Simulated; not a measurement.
**HfSiO₄: competing structures**

Computed with an electronic-structure code, DFT PBE, scalar-relativistic, plane waves, PAW. Settings: cutoff 420 eV, Γ-centred meshes spaced at most about 0.3 Å⁻¹, and about 0.25 Å⁻¹ or finer for metals (2π included), Gaussian smearing. No spin polarisation.

The zero of energy is the elements' standard structures at the same level (O₂ as a molecule); no fitted shifts are applied.

All energies are static (0 K, no zero-point motion). The comparison covers the computed candidates alone. Weakly bound directions are ill-defined at this level, which has no dispersion term (R3m), and this can change margins and order among such cells. These runs have no spin–orbit coupling, which can matter for Hf. Kohn–Sham gaps at this level usually fall short of measured ones.

Invented guesses and database cells were relaxed alike, and ends that match in structure were merged. ΔE counts from the first row. Coordination counts O atoms around Hf and Si (those within 1.25 times the shortest such distance or 1.15 times the sum of covalent radii; a plus sign parts nearer from farther groups; the shortest distance is added where it is long for a bond). The ends were matched against large subsets of the Crystallography Open Database and the Materials Project, so a missing match doesn't prove that a structure is unreported.

```tsv
#	reached from	type and space group	atoms	Å³/atom	coordination	ΔE (meV/atom)	gap on mesh (eV)	in databases	checks
1	a cell as deposited in COD	zircon, I4_1/amd (No. 141)	12	11.1	Hf 8, Si 4	0	5.33	COD	-
2	Hf/Si ordered on a cell of SiO2	F-43m (No. 216)	6	23.4	Hf 4, Si 4	111	4.76	no match	no imaginary mode on a 2×2×2 q mesh
3	a cell proposed by chemical analogy	Cmcm (No. 63)	12	12.6	Hf 6, Si 4	132	3.19	no match	-
4	CdSO4 type (Pmn2_1)	Pmn2_1 (No. 31)	12	11.9	Hf 6, Si 4	138	4.59	no match	-
5	random cell	P-6m2 (No. 187)	6	14.5	Hf 6, Si 2+3	399	2.36	no match	-
6	random cell	F222 (No. 22)	6	11.7	Hf 8, Si 4	754	0.97	no match	-
7	Hf and Si ordered on fluorite sites	P4/mmm (No. 123)	6	9.7	Hf 8, Si 8	868	0.00	no match	-
8	random cell	R3m (No. 160)	6	20.8	Hf 1+6, Si 3	1188	3.38	no match	-
9	AlTlF4 type (P4/mmm)	P4/mmm (No. 123)	6	10.6	Hf 8, Si 4+2	1259	0.00	no match	-
10	TlClO4 type (F-43m)	F-43m (No. 216)	6	13.8	Hf 12 from 2.9 Å, Si 4	1952	0.14	no match	-
11	random cell	P4/mmm (No. 123)	6	10.5	Hf 8, Si 8	2608	0.00	no match	-
12	MgAlB4 type (P6/mmm)	P6/mmm (No. 191)	6	10.5	Hf 12, Si 12 from 2.6 Å	2624	0.00	no match	-
13	CeCuPt4 type (P-6m2)	P-6m2 (No. 187)	6	11.3	Hf 15 from 3.0 Å, Si 6	3006	0.00	no match	-
14	CeYFe4 type (F-43m)	F-43m (No. 216)	6	10.5	Hf 12, Si 12 from 2.6 Å	3539	0.00	no match	-
```

The lowest: Space group I4_1/amd (No. 141), tetragonal, a = 6.646 Å, c = 6.014 Å. Around Hf lie 4 O at 2.14 Å, 4 O at 2.28 Å and 2 Si at 3.01 Å; Si is surrounded by 4 O at 1.64 Å and 2 Hf at 3.01 Å; O is surrounded by 1 Si at 1.64 Å, 1 Hf at 2.14 Å and 1 Hf at 2.28 Å. Its energy over the elements is −3.138 eV/atom. It is a structure that the Crystallography Open Database (COD) lists.

```
Hf Si O
1.0
    -3.32281    3.32281    3.00690
     3.32281   -3.32281    3.00690
     3.32281    3.32281   -3.00690
Hf Si O
2 2 8
Direct
  0.00000 0.00000 0.00000
  0.75000 0.25000 0.50000
  0.50000 0.50000 0.00000
  0.25000 0.75000 0.50000
  0.13467 0.31888 0.81580
  0.50308 0.31888 0.18421
  0.24692 0.93112 0.31579
  0.61533 0.93112 0.68420
  0.68112 0.86533 0.18421
  0.68112 0.49692 0.81580
  0.06888 0.38467 0.31579
  0.06888 0.75308 0.68420
```

The second: Space group F-43m (No. 216), cubic, a = 8.256 Å. Hf has 4 O at 1.94 Å; Si has 4 O at 1.63 Å; around O lie 1 Si at 1.63 Å and 1 Hf at 1.94 Å. Counting O atoms around Hf and Si, the first has Hf 8, Si 4 and the second has Hf 4, Si 4. Shaken at random and relaxed again, row 1 came back. Shaken at random and relaxed again, row 2 came back. Cells without such a test can be saddle points. Some candidate types were left out of the draw beforehand, so a known form may be missing.
